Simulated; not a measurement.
Level of theory: DFT PBE, scalar-relativistic, plane waves, PAW. Cutoff 420 eV, Γ-centred meshes of about 0.25 Å⁻¹ or finer for metals and 0.3 Å⁻¹ for insulators (2π included), Gaussian smearing. No spin polarisation.

Temperature and zero-point effects are left out.

Compare these two cells of La₂Y₂O, each relaxed at this level.

A. Space group P-3m1 (No. 164), trigonal, a = 3.589 Å, c = 12.085 Å. La has 9 La at 3.59–3.75 Å and 3 Y at 3.78 Å; Y is surrounded by 3 O at 2.46 Å, 3 Y at 3.36 Å, 6 Y at 3.59 Å and 3 La at 3.78 Å; around O lie 6 Y at 2.46 Å.

B. Space group I4/mmm (No. 139), tetragonal, a = 4.800 Å, c = 11.749 Å. Around La lie 1 O at 2.68 Å, 4 La at 3.43 Å, 4 Y at 3.60 Å and 4 Y at 3.99 Å; Y has 2 O at 2.40 Å, 4 Y at 3.39 Å, 4 La at 3.60 Å and 4 La at 3.99 Å; around O lie 4 Y at 2.40 Å and 2 La at 2.68 Å.

Problem. Which form is favoured at zero pressure, and by what margin per atom?

Solution. B is lower, by 41 meV/atom. A has space group P-3m1 (No. 164), 27.0 Å³/atom and no gap on its mesh; B has space group I4/mmm (No. 139), 27.1 Å³/atom and no gap. Both come from trial cells of a structure search, whose lowest cell (I4/mmm, 27.4 Å³/atom) lies 23 meV/atom below the lower of the two.

Cells relaxed within their symmetry can be saddle points. Some structure types and database cells were kept out of the candidates from the start, so a known form may be missing.

Timing: 3 of the runs behind this (PBE cell relaxation; inputs of 5 atoms) took 66 s to 2.4 min of wall time each, on one thread of Arm Neoverse V2. Launch command: `dft run input.yaml --threads 1 --pin off --max-ram 2560MiB --backend cpu --events-out ev --progress --plain --runs-dir out`. The hosts were shared, so the times are rough. The program was a development build.
